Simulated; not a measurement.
Level of theory: DFT, PBEsol, scalar-relativistic, no spin polarisation; plane waves to 420 eV with PAW datasets, 12×12×12 k-mesh, Gaussian smearing of 0.05 eV; PAW files: the program's generated set soft_2.

A compound NaXO2 has these computed properties.

| Quantity | Value |
| --- | --- |
| Space group | R-3m (No. 166) |
| Conventional cell | a = 3.306 Å, b = 3.306 Å, c = 16.476 Å, α = 90.00°, β = 90.00°, γ = 120.00° |
| Volume | 13.00 Å³/atom |
| Band gap | 3.64 eV |
| Smallest direct gap | 3.64 eV |
| f electrons (orthogonalised atomic orbitals) | X 13.99 |
| Formation energy from the elements (0 K, uncorrected) | -2.85 eV/atom |
| Bulk modulus (Birch–Murnaghan) | 90 GPa |
| Pressure derivative B0′ | 4.2 |

Sites: Na on 3b, X on 3a, O on 6c.

Question: Which element is X?
A. Tm
B. Lu
C. Ta
D. Hf

Answer: B. X is Lu, so the compound is NaLuO2.

The start was a prototype's sites filled with these elements, not a measured cell.

Semilocal functionals underestimate band gaps, commonly by a third or more. For elements this heavy, spin–orbit coupling would shift levels and gaps; it isn't included here.

Wall-clock times with 4 atoms in the input, where recorded: PBEsol fixed-volume relaxation (4 runs), 19 to 21 s each; PBEsol single point, 21 s. They ran on 4 threads (processor not recorded). This isn't a like-for-like benchmark. The program was a development build.
